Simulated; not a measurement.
All numbers below come from DFT PBE, scalar-relativistic, plane waves, PAW. Settings: cutoff 420 eV, Γ-centred meshes spaced at most about 0.3 Å⁻¹, and about 0.25 Å⁻¹ or finer for metals (2π included), Gaussian smearing. No spin polarisation.

These are static total energies at zero pressure.

Question: Order these relaxed structures of Ta2SiN2 by energy, lowest first, with the energy over the lowest of them.
A. Space group I4/mmm (No. 139), tetragonal, a = 3.504 Å, c = 10.867 Å. Ta is surrounded by 4 N at 2.07 Å and 4 Si at 2.95 Å; Si is surrounded by 8 Ta at 2.95 Å and 8 N at 3.23 Å; around N lie 4 Ta at 2.07 Å, 4 N at 2.48 Å and 4 Si at 3.23 Å.
B. Space group Pmmn (No. 59), orthorhombic, a = 3.769 Å, b = 4.293 Å, c = 8.626 Å. Around Ta on its first site lie 5 N at 2.02–2.15 Å and 6 Ta at 2.94–3.03 Å; Ta on its second site has 3 N at 2.15–2.17 Å, 2 Si at 2.58 Å, 2 Si at 2.81 Å and 2 Ta at 2.94 Å; Si is surrounded by 1 N at 1.81 Å, 2 Ta at 2.58 Å and 2 Ta at 2.81 Å; N on its first site has 1 Si at 1.81 Å, 1 Ta at 2.02 Å and 2 Ta at 2.15 Å; 1 more site not described.

Answer: B (0 meV/atom), A (87 meV/atom). Forms: B Pmmn; A ThCr2Si2 type, I4/mmm. Both come from invented guesses. The lowest form computed isn't among them: it has space group P6_3/mmc (No. 194), 13.4 Å³/atom and lies 33 meV/atom below the best shown.

These runs have no spin–orbit coupling, which can matter for Ta. Cells relaxed within their symmetry can be saddle points. Some candidate types were left out of the draw beforehand, so a known form may be missing.
